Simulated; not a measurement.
A surface is cut from this relaxed crystal of CaTl:

```
Ca Tl
1.0
     3.89981    0.00000    0.00000
     0.00000    3.89981    0.00000
     0.00000    0.00000    3.89981
Ca Tl
1 1
Direct
  0.00000 0.00000 0.00000
  0.50000 0.50000 0.50000
```

Miller indices refer to the conventional cell of Pm-3m (No. 221), a = 3.900 Å, b = 3.900 Å, c = 3.900 Å, α = 90.00°, β = 90.00°, γ = 90.00°.

Consider the (110) slab of 4 planes, 8.3 Å thick with 15 Å of vacuum as cut; outer planes CaTl (top) and CaTl (bottom), all atoms relaxed.

Level of theory: DFT PBE, scalar-relativistic, plane waves, PAW. Cutoff 420 eV; k points 9×6×1 on the computed 8-atom cell (Γ-centred); Gaussian smearing, width 0.10 eV; no spin polarisation. A dipole correction removes the field between periodic images along c.

The work function is left out: read from the slab's Fermi level and from the bulk's it differs by over 0.3 eV, so the slab is too thin for it.

(1) Give the surface energy (mean of both faces).

(2) The top two planes lie 2.758 Å apart in the bulk. How does relaxation change this?

Slabs this thin can still miss converged surface energies by a few hundredths of a J/m² and work functions by about a tenth of an eV.

Spin-orbit coupling is left out, which matters for the bands of heavy elements. The CsCl structure is a prototype's; whether CaTl takes it wasn't checked.

## Answers

(1) 0.55 J/m².

(2) The spacing becomes 2.739 Å (-0.7 %), and the top plane rumples by 0.062 Å.

Worked out: the slab's 8 atoms lie 1.470 eV above the same atoms in the bulk. Shared over two faces of 21.51 Å² this is 34.2 meV/Å², and 1 eV/Å² is 16.02 J/m², which gives 0.55 J/m². The cut crosses 4 bonds a cell (neighbours within 10 % of the shortest distances), so each costs 0.37 eV on this count. The top plane, flat in the bulk, buckles with Ca 0.06 Å above Tl.

Wall times, where recorded: PBE cell relaxation (2 atoms), 9.6 s; PBE single point (2 runs, 2 to 8 atoms), 2.4 to 38 s each; PBE relaxation (8 atoms), 2.9 min. They ran on 2 threads of Arm Neoverse V1. Launch command: `dft run input.yaml --threads 2 --pin off --max-ram 5632MiB --backend cpu --events-out ev --progress --plain --runs-dir out`. The times give a sense of scale, and aren't a controlled comparison. The hosts were shared, so the times are rough. The program was a development build.
